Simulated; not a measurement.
All numbers below come from DFT PBE, scalar-relativistic, plane waves, PAW. Cutoff 420 eV, Γ-centred meshes of about 0.25 Å⁻¹ or finer for metals and 0.3 Å⁻¹ for insulators (2π included), Gaussian smearing. No spin polarisation.

All energies are static (0 K, no zero-point motion).

Two forms of Li3Si2N3 were relaxed alike.

A.

```
CELL_PARAMETERS angstrom
4.60243 0.00000 0.00000
1.58081 4.42408 0.00000
1.67894 1.63285 4.11139
ATOMIC_POSITIONS crystal
Li 0.90073 0.40813 0.39557
Li 0.28364 0.65596 0.46149
Li 0.83796 0.81255 0.82921
Si 0.26677 0.08517 0.86933
Si 0.52442 0.30863 0.09574
N 0.90180 0.35289 0.83697
N 0.54591 0.19430 0.49624
N 0.23876 0.68237 0.01545
```

B.

```
CELL_PARAMETERS angstrom
4.69490 0.00000 0.00000
0.00000 2.76737 0.00000
-1.74317 0.00000 6.80612
ATOMIC_POSITIONS crystal
Li 0.07470 0.50000 0.28718
Li 0.87854 0.00000 0.78981
Li 0.49436 0.50000 0.02205
Si 0.28246 0.50000 0.64143
Si 0.69114 0.00000 0.41634
N 0.36297 0.00000 0.81671
N 0.87759 0.50000 0.56559
N 0.33824 0.00000 0.46089
```

Question: Which form is favoured at zero pressure, and by what margin per atom?

Answer: A is lower, by 114 meV/atom. A has space group P1 (No. 1), 10.5 Å³/atom and a gap of 1.93 eV on its mesh; B has space group Pm (No. 6), 11.1 Å³/atom and no gap. Counting N atoms around Li and Si (those within 1.25 times the shortest such distance or 1.15 times the sum of covalent radii; a plus sign parts nearer from farther groups; a slash parts the counts of unlike sites), A has Li 2+1/3, Si 3 and B has Li 2/2+1/3+1, Si 3/5. A holds Si–Si pairs (shortest 2.53 Å); in B the shortest Si–Si distance is 2.77 Å, near bonding range too. The denser one is the lower, and pressure would at first widen the difference. Both come from trial cells of a structure search.

Kohn–Sham gaps at this level usually fall short of measured ones. The zero gap of Pm may come from the functional, which often closes small gaps, or the cell may be a true semimetal. Trial moments fell under 0.15 μB along the way in Pm; another start might hold them. A has imaginary phonons (to 101i cm⁻¹), so it is a saddle point at this level. A kick in its own cell came back all the same. Other cells relaxed within their symmetry can be saddle points.

Wall time of the runs, where recorded: PBE single point (2 runs, 8 atoms), 22 to 26 s each on one thread; PBE cell relaxation (2 runs, 8 atoms), 2.2 to 2.9 min each on one thread; PBE phonon run, 25 min on 3 threads. They ran on Intel Xeon Platinum 8488C (Sapphire Rapids). Launch command of the longest: `dft run input.yaml --threads 3 --pin off --max-ram 7680MiB --backend cpu --events-out ev --progress --plain --runs-dir out`. This isn't a like-for-like benchmark. The hosts were shared, and the program was a development build.
